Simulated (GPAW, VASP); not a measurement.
Given: the input of a run of GPAW 26.7.0 (ASE script) on TiTe. The cell comes from a database or a generator and needn't be the stable form of this composition.

Contents of run.py:

```python
from ase import Atoms
from ase.dft.bandgap import bandgap
from ase.io import write
from ase.units import Bohr, GPa
from gpaw import GPAW, PW
from gpaw.elf import elf_from_dft_calculation

atoms = Atoms(['Ti', 'Te'],
              cell=[[0.0, 3.31059896, 3.31059896],
                    [3.31059896, 0.0, 3.31059896],
                    [3.31059896, 3.31059896, 0.0]],
              scaled_positions=[[0.0, 0.0, 0.0],
                                [0.25, 0.25, 0.25]],
              pbc=True)

calc = GPAW(mode=PW(600),
            xc='PBE',
            kpts={'size': (7, 7, 7), 'gamma': True},
            occupations={'name': 'fermi-dirac', 'width': 0.05},
            nbands=19,
            convergence={'density': 1e-05, 'energy': 1e-05},
            maxiter=150,
            txt='gpaw.txt')
atoms.calc = calc
energy = atoms.get_potential_energy()
forces = atoms.get_forces()
stress = atoms.get_stress()
calc.write('gs.gpw')
write('result.traj', atoms)
print(f'Energy: {energy:.6f} eV')
print('Forces (eV/A):')
print(forces.round(4))
print('Stress (GPa):', (stress / GPa).round(3))
print('Fermi level:', round(calc.get_fermi_level(), 4), 'eV')
print(f'Gap: {bandgap(calc)[0]:.4f} eV, direct: {bandgap(calc, direct=True)[0]:.4f} eV')

# fields on the real-space grid
write('density.cube', atoms, data=calc.get_pseudo_density() * Bohr**3)
write('potential.cube', atoms, data=calc.get_electrostatic_potential())
write('elf.cube', atoms, data=elf_from_dft_calculation(calc).data)
```

Potentials or basis: GPAW PAW data sets (gpaw-data 1.2.1), pw.

Run with:

```console
$ OMP_NUM_THREADS=1 python run.py
```

What does the same run look like in VASP 6.6.1? Potentials or basis there: PBE PAW files Te, Ti_sv, 520 eV.

As run (cutoffs and basis follow the program's own potentials, and thresholds, step limits or extra output files can differ):

File INCAR:

```
  ALGO = Normal
  EDIFF = 1E-7
  ENCUT = 520
  GGA = PE
  ISIF = 2
  ISMEAR = -1
  LASPH = T
  LCHARG = F
  LREAL = F
  LWAVE = F
  NBANDS = 16
  NELM = 100
  PREC = Accurate
  SIGMA = 0.05
```

Contents of KPOINTS:

```
k-points
0
Gamma
  7 7 7
```

POSCAR

```
TiTe
1.0
    0.0000000000      3.3105989600      3.3105989600
    3.3105989600      0.0000000000      3.3105989600
    3.3105989600      3.3105989600      0.0000000000
Ti Te
1 1
Direct
    0.0000000000      0.0000000000      0.0000000000
    0.2500000000      0.2500000000      0.2500000000
```

Potentials or basis: VASP PAW PBE potentials, release 64 (Ti_sv, Te).

Launch:

```bash
$ cat potpaw_PBE.64/Ti_sv/POTCAR potpaw_PBE.64/Te/POTCAR > POTCAR
$ mpirun -np 1 vasp_std > vasp.out
```

Both were run:

|  | GPAW | VASP |
| --- | --- | --- |
| Pressure | -6.5 GPa | -6.2 GPa |

Pressure is positive in compression.

Wall times: PBE single point in GPAW, 23 s on one thread of Arm Neoverse V1. Each time covers all that its run computed. The hosts were shared with other jobs, which can slow a run.
